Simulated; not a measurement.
## Relaxation: YbP

The command:

```bash
dft run input.yaml --threads 2 --pin off --max-ram 3584MiB --backend cpu --events-out ev --progress --plain --runs-dir out
```

input.yaml:

```yaml
crystal:
  lattice:
    - [0.0, 2.76895907, 2.76895907]
    - [2.76895907, 0.0, 2.76895907]
    - [2.76895907, 2.76895907, 0.0]
  atoms:
    - { symbol: Yb, position: [0.984172239, 0.962256415, 0.050416431] }
    - { symbol: P, position: [0.556264209, 0.493567507, 0.461031441] }
kpoints:
  mp_grid: { grid: [6, 6, 6], shift: [0.0, 0.0, 0.0] }
magnetization:
  noncollinear: true
  spin_orbit: true
scf:
  occupations: { method: fermi_dirac, width: 0.0396 }
  lower_state_search: "off"
hamiltonian:
  pseudopotentials: { kind: paw_fr }
  xc: r2scan
  hubbard:
    projectors: all-electron-ortho-atomic
    sites: [{ species: Yb, l: f, u: 4.24, j: 0.76 }]
basis:
  ecutwfc: 500
  fft_grid_basis: typed
relax:
  max_steps: 80
  cell: { p_target: 0.0 }
  f_tol: 0.03
output:
  forces: true
  stress: true
  eigenvalues: true
  bader: true
  populations: true
  elf: true
  write_potential: true
  volumetric_format: npy
  dos:
    e_range: [-12, 8]
    de: 0.05
    projected: { site_lists: { P: [P], Yb: [Yb] } }
    method: { smearing: { sigma: 0.1, scheme: gaussian } }
  write_density: true
checkpoint:
  read: saved_state
```

Origin of the cell: a known structure type with other elements, at an estimated volume, so it need not be a known compound.

The saved state is a converged single point of the same cell.

Steps («new basis» is an SCF on plane waves selected anew at the same cell):

```csv
step,ΔF (meV/atom),max force component (eV/Å),P (GPa),volume (Å³),SCF iterations,step was
1,0.0,2.147,6.99,42.46,9,accepted
2,-179.5,0.367,3.49,42.75,12,accepted
3,-203.5,0.164,-0.24,44.76,11,accepted
4,-205.3,0.002,0.04,44.55,10,accepted
5,-205.4,0.000,0.00,44.58,6,accepted
6,-205.5,0.000,0.00,44.58,9,new basis
```

Before:

Space group P1 (No. 1); the run's cell has a = 3.916 Å, b = 3.916 Å, c = 3.916 Å, α = 60.00°, β = 60.00°, γ = 60.00°. Shortest distances: P–Yb 2.49 Å.

After:

Space group Fm-3m (No. 225); the run's cell has a = 3.980 Å, b = 3.981 Å, c = 3.980 Å, α = 59.99°, β = 59.98°, γ = 60.00°. Shortest distances: P–Yb 2.81 Å.

```
CELL_PARAMETERS angstrom
0.00041 2.81463 2.81457
2.81502 0.00003 2.81496
2.81407 2.81407 0.00098
ATOMIC_POSITIONS crystal
Yb 0.02022 0.97791 0.00572
P 0.52022 0.47791 0.50573
```

| Property | Result |
| --- | --- |
| Free energy lowered by | 205.5 meV/atom |
| Volume change | 5.00 % |
| Final pressure | 0.00 GPa |
| Relaxation steps listed | 6 |

Caveats: the k mesh is coarse if the cell is a metal; the run holds no moments, so a magnetic state may lie lower.

Time: 7.6 min on 2 threads of Arm Neoverse V1, on a shared host, peak memory 1.2 GiB, from a saved density.
